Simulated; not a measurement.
MgSe (NiAs type), relaxed with r2SCAN. The symmetry is P6_3/mmc (No. 194, hexagonal); conventional cell a = 3.846 Å, c = 6.416 Å, 20.55 Å³ an atom. Around Mg lie 6 Se at 2.74 Å; around Se lie 6 Mg at 2.74 Å.

```cif
data_structure
_symmetry_space_group_name_H-M 'P6_3/mmc'
_symmetry_Int_Tables_number 194
_cell_length_a 3.8461
_cell_length_b 3.8461
_cell_length_c 6.4159
_cell_angle_alpha 90.000
_cell_angle_beta 90.000
_cell_angle_gamma 120.000
_cell_volume 82.19
loop_
_atom_site_label
_atom_site_type_symbol
_atom_site_symmetry_multiplicity
_atom_site_Wyckoff_symbol
_atom_site_fract_x
_atom_site_fract_y
_atom_site_fract_z
_atom_site_occupancy
Mg1 Mg 2 a 0.00000 0.00000 0.00000 1
Se1 Se 2 c 0.33333 0.66667 0.25000 1
```

3 runs of a PAW code on this cell differ in the functional (and in the settings that go with it). Levels are in eV from each run's valence top; v1 is the last filled band, c1 the first empty one.

Run A, mean stress 0.0 GPa (compression positive):
```tsv
point	v4	v3	v2	v1	c1	c2
Γ	-0.50	-0.14	0.00	0.00	3.26	4.50
M	-2.90	-1.71	-1.70	-0.60	4.04	4.34
K	-2.87	-2.78	-2.16	-2.16	3.13	7.76
A	-0.25	-0.25	-0.25	-0.25	4.60	4.60
L	-1.53	-1.53	-1.22	-1.22	3.91	3.91
H	-3.64	-3.64	-0.84	-0.84	5.03	5.03
```

Run B, mean stress +1.3 GPa (compression positive):
```tsv
point	v4	v3	v2	v1	c1	c2
Γ	-0.47	-0.13	0.00	0.00	2.38	3.84
M	-2.86	-1.73	-1.66	-0.56	3.47	3.71
K	-2.84	-2.72	-2.12	-2.12	2.46	7.08
A	-0.24	-0.24	-0.24	-0.24	3.87	3.87
L	-1.50	-1.50	-1.19	-1.19	3.25	3.25
H	-3.59	-3.59	-0.80	-0.80	4.40	4.40
```

Run C, mean stress -0.2 GPa (compression positive):
```tsv
point	v4	v3	v2	v1	c1	c2
Γ	-0.52	-0.12	0.00	0.00	3.38	4.76
M	-3.10	-1.82	-1.81	-0.62	4.32	4.64
K	-3.08	-2.97	-2.29	-2.29	3.35	8.18
A	-0.26	-0.26	-0.26	-0.26	4.85	4.85
L	-1.61	-1.61	-1.29	-1.29	4.16	4.16
H	-3.92	-3.92	-0.86	-0.86	5.32	5.32
```

Problem. Match the runs to PBE, r2SCAN, HSE06.

Solution. A is r2SCAN, B is PBE, C is HSE06. In order of the gap: PBE 2.38, r2SCAN 3.13, HSE06 3.35 eV.

No spin polarisation. The prototype was imposed, so other structures may be more stable.

The runs are scalar-relativistic, without spin-orbit coupling.

The program warns that its thresholds are loose for a hybrid's stress.

The meshes of the hybrids are coarse, so their gaps aren't converged to the digits shown.

Wall-clock times with 4 atoms in the input: PBE band structure, 6.7 s; r2SCAN single point, 12 s; PBE relaxation, 18 s; r2SCAN relaxation, 46 s; HSE06 single point, 1.9 min. They ran on 2 threads of Arm Neoverse V1. Launch command: `dft run input.yaml --threads 2 --pin off --max-ram 2211MiB --backend cpu --events-out ev --progress --plain --runs-dir out`. The times give a sense of scale, and aren't a controlled comparison. The hosts were shared, so the times are rough. The program was a development build.
